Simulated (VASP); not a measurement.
# Pd (Fmmm) in VASP: notebook, part 2 of 2

VASP 6.6.1.

## Step 4: Single point, PBE

This run uses another cell than the first one, of 17.46 Å³/atom, 1.090 times its volume.

Contents of INCAR:

```
PREC = Accurate
ENCUT = 520
EDIFF = 1E-6
ISMEAR = 0
SIGMA = 0.1
LREAL = F
LASPH = T
NELM = 100
ALGO = Normal
ISIF = 2
LWAVE = F
LCHARG = T
GGA = PE
LELF = T
LVHAR = T
NBANDS = 17
```

Contents of KPOINTS:

```
Automatic mesh
0
Gamma
  6 6 6
```

Contents of POSCAR:

```
Pd
1.0
    0.0000000000      2.5031675791      3.9727266622
    1.7558576501      0.0000000000      3.9727266622
    1.7558576501      2.5031675791      0.0000000000
Pd
2
Direct
    0.0871000000      0.0871000000      0.9129000000
    0.9129000000      0.9129000000      0.0871000000
```

Potentials or basis: VASP PAW PBE potentials, release 64 (Pd).

Run with:

```
cat potpaw_PBE.64/Pd/POTCAR > POTCAR
mpirun -np 1 vasp_std > vasp.out
```

OUTCAR:

```text
PREC = Accurate
   ENCUT = 520
   EDIFF = 1E-6
   ISMEAR = 0
   LREAL = F
   LASPH = T
   NELM = 100
   ISIF = 2
   GGA = PE

 ion  position               nearest neighbor table
   1  0.087  0.087  0.913-   2 1.38   2 3.13   2 3.13   2 3.36   2 3.36   2 3.36   2 3.36
   2  0.913  0.913  0.087-   1 1.38   1 3.13   1 3.13   1 3.36   1 3.36   1 3.36   1 3.36

 -----------------------------------------------------------------------------
|                                                                             |
|           W    W    AA    RRRRR   N    N  II  N    N   GGGG   !!!           |
|           W    W   A  A   R    R  NN   N  II  NN   N  G    G  !!!           |
|           W    W  A    A  R    R  N N  N  II  N N  N  G       !!!           |
|           W WW W  AAAAAA  RRRRR   N  N N  II  N  N N  G  GGG   !            |
|           WW  WW  A    A  R   R   N   NN  II  N   NN  G    G                |
|           W    W  A    A  R    R  N    N  II  N    N   GGGG   !!!           |
|                                                                             |
|     The distance between some ions is very small. Please check the          |
|     nearest-neighbor list in the OUTCAR file.                               |
|     I HOPE YOU KNOW WHAT YOU ARE DOING!                                     |
|                                                                             |
 -----------------------------------------------------------------------------

  LATTYP: Found a face centered orthorhombic cell.
 ALAT       =     3.5117153002
 B/A-ratio  =     1.4256096324
 C/A-ratio  =     2.2625562283

  Lattice vectors:

 A1 = (   0.0000000000,   2.5031675791,   3.9727266622)
 A2 = (   1.7558576501,   0.0000000000,   3.9727266622)
 A3 = (   1.7558576501,   2.5031675791,   0.0000000000)

Analysis of symmetry for initial positions (statically):
=====================================================================
 Subroutine PRICEL returns:
 Original cell was already a primitive cell.

 Routine SETGRP: Setting up the symmetry group for a
 face centered orthorhombic supercell.

 Subroutine GETGRP returns: Found  8 space group operations
 (whereof  8 operations were pure point group operations)
 out of a pool of  8 trial point group operations.

The static configuration has the point symmetry D_2h.

Analysis of symmetry for dynamics (positions and initial velocities):
=====================================================================
 Subroutine PRICEL returns:
 Original cell was already a primitive cell.

 Routine SETGRP: Setting up the symmetry group for a
 face centered orthorhombic supercell.

 Subroutine GETGRP returns: Found  8 space group operations
 (whereof  8 operations were pure point group operations)
 out of a pool of  8 trial point group operations.

The dynamic configuration has the point symmetry D_2h.

 Subroutine INISYM returns: Found  8 space group operations
 (whereof  8 operations are pure point group operations),
 and found     1 'primitive' translations

----------------------------------------------------------------------------------------

                                     Primitive cell

  volume of cell :      34.9219

  direct lattice vectors                    reciprocal lattice vectors
     0.000000000  2.503167579  3.972726662    -0.284761125  0.199746914  0.125858143
     1.755857650  0.000000000  3.972726662     0.284761125 -0.199746914  0.125858143
     1.755857650  2.503167579  0.000000000     0.284761125  0.199746914 -0.125858143

  length of vectors
     4.695572922  4.343454066  3.057594482     0.369902690  0.369902690  0.369902690

  position of ions in fractional coordinates (direct lattice)
     0.087100000  0.087100000  0.912900000
[... 62 lines left out ...]
   total plane-waves  NPLWV =  27648
   dimension x,y,z NGX =    36 NGY =   32 NGZ =   24
   dimension x,y,z NGXF=    72 NGYF=   64 NGZF=   48
   ions per type =               2
   NGX,Y,Z   is equivalent  to a cutoff of  12.75, 12.25, 13.05 a.u.
   NGXF,Y,Z  is equivalent  to a cutoff of  25.49, 24.50, 26.10 a.u.
 SYSTEM =  unknown system
   PREC   = accura    normal or accurate (medium, high low for compatibility)
   ISTART =      0    job   : 0-new  1-cont  2-samecut
   ICHARG =      2    charge: 1-file 2-atom 10-const
   ISPIN  =      1    spin polarized calculation?
   LNONCOLLINEAR =      F non collinear calculations
   LSORBIT =      F    spin-orbit coupling
   LASPH  =      T    aspherical Exc in radial PAW
   ENCUT  =  520.0 eV  38.22 Ry    6.18 a.u.   8.73  8.08  5.69*2*pi/ulx,y,z
   NELM   =    100;   NELMIN=  2; NELMDL= -5     # of ELM steps
   EDIFF  = 0.1E-05   stopping-criterion for ELM
   LREAL  =      F    real-space projection
   EDIFFG = 0.1E-04   stopping-criterion for IOM
   NSW    =      0    number of steps for IOM
   IBRION =     -1    ionic relax: 0-MD 1-quasi-New 2-CG
   NFREE  =      0    steps in history (QN), initial steepest desc. (CG)
   ISIF   =      2    stress and relaxation
   ISYM   =      2    0-nonsym 1-usesym 2-fastsym
   POTIM  = 0.5000    time-step for ionic-motion
   TEBEG  =    0.0;   TEEND  =   0.0 temperature during run
   PSTRESS=    0.0 pullay stress
   NELECT =      20.0000    total number of electrons
   NUPDOWN=      -1.0000    fix difference up-down
   EMIN   =  10.00;   EMAX   =-10.00  energy-range for DOS
   EFERMI =   0.00;   METHOD = LEGACY
   ISMEAR =     0;   SIGMA  =   0.10  broadening in eV -4-tet -1-fermi 0-gaus
   EFERMI_NEDOS =   21; number of points for ismear=-14 and -15
   IALGO  =     38    algorithm
   IMIX   =      4    mixing-type and parameters
     AMIX     =   0.40;   BMIX     =  1.00
     AMIX_MAG =   1.60;   BMIX_MAG =  1.00
  volume/ion in A,a.u.               =      17.46       117.83
  Fermi-wavevector in a.u.,A,eV,Ry     =   1.359520  2.569120 25.147566  1.848294
  Thomas-Fermi vector in A             =   2.486261
   LORBIT       =      0    0 simple, 1 ext, 2 COOP (PROOUT), +10 PAW based schemes
   GGA     = PE    functional components
   LHFCALC =     F    Hartree Fock is set to
   AEXX    =    0.0000 exact exchange contribution
   IVDW    =     0    specifies the selected vdW correction
   LEPSILON=     F    determine dielectric tensor
   LRPA    =     F    only Hartree local field effects (RPA)
 non-spin polarized calculation
 Gauss-broadening in eV      SIGMA  =   0.10
  energy-cutoff  :      520.00
  volume of cell :       34.92
 maximum number of plane-waves:       953
   NGX = 17   NGY = 17   NGZ = 11

 number of electron      20.0000001 magnetization

 Free energy of the ion-electron system (eV)
  ---------------------------------------------------
  ext. energy  EPLUGINS =         0.00000000
  ---------------------------------------------------
  free energy    TOTEN  =         7.55802859 eV

  energy without entropy =        7.57482222  energy(sigma->0) =        7.56642540

 E-fermi :   8.9116     XC(G=0): -11.7220

 val. band max:        8.8849912435   @ k =  -0.1667   0.1667   0.1667
 cond. band min:       8.9152365309   @ k =  -0.1667   0.3333   0.1667
 fundamental gap:      0.0302452874
 Fermi energy:         8.9116054527

 k-point     1 :       0.0000    0.0000    0.0000
  band No.  band energies     occupation
      1      -4.2884      2.00000
      2      -3.2263      2.00000
      3      -3.0099      2.00000
      4       0.9914      2.00000
      5       2.2010      2.00000
      6       2.6168      2.00000
[... 457 lines left out ...]
      4       1.3587      2.00000
      5       1.8580      2.00000
      6       4.5094      2.00000
[... 9 lines left out ...]
     16      22.7786      0.00000
     17      25.6250      0.00000

 [... further k-points ...]

------------------------ aborting loop because EDIFF is reached ----------------------------------------

  FORCE on cell =-STRESS in cart. coord.  units (eV):
  Direction    XX          YY          ZZ          XY          YZ          ZX
  --------------------------------------------------------------------------------------
  -------------------------------------------------------------------------------------
  Total       -0.7349276     -1.1228585     37.9028319      0.0000000      0.0000000      0.0000000
  in kB      -33.7176424    -51.5154735   1738.9389338      0.0000000      0.0000000      0.0000000
  external PRESSURE =     551.2352726 kB  Pullay stress =       0.0000000 kB

 VOLUME and BASIS-vectors are now :
 -----------------------------------------------------------------------------
  energy-cutoff  :      520.00
  volume of cell :       34.92
      direct lattice vectors                 reciprocal lattice vectors
     0.000000000  2.503167579  3.972726662    -0.284761125  0.199746914  0.125858143
     1.755857650  0.000000000  3.972726662     0.284761125 -0.199746914  0.125858143
     1.755857650  2.503167579  0.000000000     0.284761125  0.199746914 -0.125858143

 POSITION                                       TOTAL-FORCE (eV/Angst)
 -----------------------------------------------------------------------------------
      1.75586      2.50317      0.69205         0.000000      0.000000     30.449191
      1.75586      2.50317      7.25340         0.000000      0.000000    -30.449191
 -----------------------------------------------------------------------------------
    total drift:                                0.000000      0.000000      0.000000

  FREE ENERGIE OF THE ION-ELECTRON SYSTEM (eV)
  ---------------------------------------------------
  free  energy   TOTEN  =         7.5580285854 eV

  energy  without entropy=        7.5748222217  energy(sigma->0) =        7.56642540
```

OSZICAR:

```text
N       E                     dE             d eps       ncg     rms          rms(c)
DAV:   1     0.128138393724E+03    0.12814E+03   -0.10180E+04  1572   0.113E+03
DAV:   2     0.987295397626E+01   -0.11827E+03   -0.11279E+03  1726   0.266E+02
DAV:   3     0.690092862993E+01   -0.29720E+01   -0.29626E+01  1823   0.427E+01
DAV:   4     0.686501508182E+01   -0.35914E-01   -0.35909E-01  1926   0.490E+00
DAV:   5     0.686416315031E+01   -0.85193E-03   -0.85190E-03  1936   0.724E-01    0.481E+01
DAV:   6     0.737059382824E+01    0.50643E+00   -0.46429E-01  1751   0.526E+00    0.271E+01
DAV:   7     0.755119156305E+01    0.18060E+00   -0.19758E-01  2074   0.274E+00    0.478E+00
DAV:   8     0.755686612232E+01    0.56746E-02   -0.24981E-02  1731   0.132E+00    0.613E-01
DAV:   9     0.755796527712E+01    0.10992E-02   -0.37210E-03  1727   0.400E-01    0.146E-01
DAV:  10     0.755801489999E+01    0.49623E-04   -0.27624E-04  2066   0.119E-01    0.619E-02
DAV:  11     0.755802816358E+01    0.13264E-04   -0.35971E-05  1794   0.431E-02    0.772E-03
DAV:  12     0.755802858538E+01    0.42180E-06   -0.14443E-06  1534   0.917E-03
   1 F= 0.75580286E+01 E0= 0.75664254E+01  d E =-.167936E-01
```

stdout:

```text
POSCAR found type information on POSCAR Pd
 POSCAR found :  1 types and       2 ions
 scaLAPACK will be used
 LDA part: xc-table for (Slater+PW92), standard interpolation
 -----------------------------------------------------------------------------
|                                                                             |
|           W    W    AA    RRRRR   N    N  II  N    N   GGGG   !!!           |
|           W    W   A  A   R    R  NN   N  II  NN   N  G    G  !!!           |
|           W    W  A    A  R    R  N N  N  II  N N  N  G       !!!           |
|           W WW W  AAAAAA  RRRRR   N  N N  II  N  N N  G  GGG   !            |
|           WW  WW  A    A  R   R   N   NN  II  N   NN  G    G                |
|           W    W  A    A  R    R  N    N  II  N    N   GGGG   !!!           |
|                                                                             |
|     The distance between some ions is very small. Please check the          |
|     nearest-neighbor list in the OUTCAR file.                               |
|     I HOPE YOU KNOW WHAT YOU ARE DOING!                                     |
|                                                                             |
 -----------------------------------------------------------------------------

 POSCAR, INCAR and KPOINTS ok, starting setup
 FFT: planning ... GRIDC
 FFT: planning ... GRID_SOFT
 FFT: planning ... GRID
 WAVECAR not read
 entering main loop
```

It took 10 s on 1 thread of Intel Xeon 6975P-C (Granite Rapids), shared host; peak memory 0.18 GiB.

What came out:

- Free energy: 7.5580 eV
- Pressure: 55.1 GPa
- Largest force: 30.449 eV/Å
- Band gap on the k mesh: none (metal or under the smearing width)

Forces on the atoms (eV/Å):
```
Pd    0.000   0.000  30.449
Pd    0.000   0.000 -30.449
```

Stress tensor (GPa, compression positive):
```
 -3.37   0.00   0.00
  0.00  -5.15   0.00
  0.00   0.00 173.89
```

Levels at points of the mesh, in eV from the Fermi level:
```tsv
k point	band 8	band 9	band 10	band 11	band 12	band 13
(0.00, 0.00, 0.00)	-3.06	-1.94	-0.50	0.21	5.84	6.89
(0.50, 0.00, 0.00)	-2.28	-1.68	-0.79	0.11	2.53	4.96
(0.50, 0.50, 0.00)	-2.75	-2.06	-1.92	0.33	0.94	10.61
(0.50, 0.00, 0.50)	-1.37	-1.33	-0.84	-0.15	1.88	7.41
(0.00, 0.50, 0.50)	-2.21	-1.29	0.65	1.03	4.26	5.35
```

Caveat: the k mesh is coarse (spacing up to 0.39 Å⁻¹), so the values aren't converged; the pressure on the cell as given is tens of GPa; forces of over 1 eV/Å show positions far from the minimum, so gaps and moduli don't describe the material at rest.

## Step 5: The runs side by side

```csv
task,cell,cutoff (eV),gap on the mesh (eV),pressure (GPa),largest force (eV/Å)
single point,"Fmmm, 16.02 Å³/atom",520,none,-0.4,0.02
relaxation of cell and atoms,relaxed,600,none,0.1,0.02
single point,"Fmmm, 17.46 Å³/atom",520,none,55.1,30.45
```

Alike in all rows: level PBE; potentials or basis VASP PAW PBE potentials, release 64 (Pd); no spin polarisation; k mesh 6 × 6 × 6; smearing gaussian 0.1 eV; the mesh is coarse, so values aren't converged.

Caveats: all runs use coarse meshes; the pressure on the cell as given is tens of GPa (some runs); forces of over 1 eV/Å show positions far from the minimum, so gaps and moduli don't describe the material at rest (some runs).

Total energies depend on the potentials used, so only differences within one code and one set of settings carry meaning.
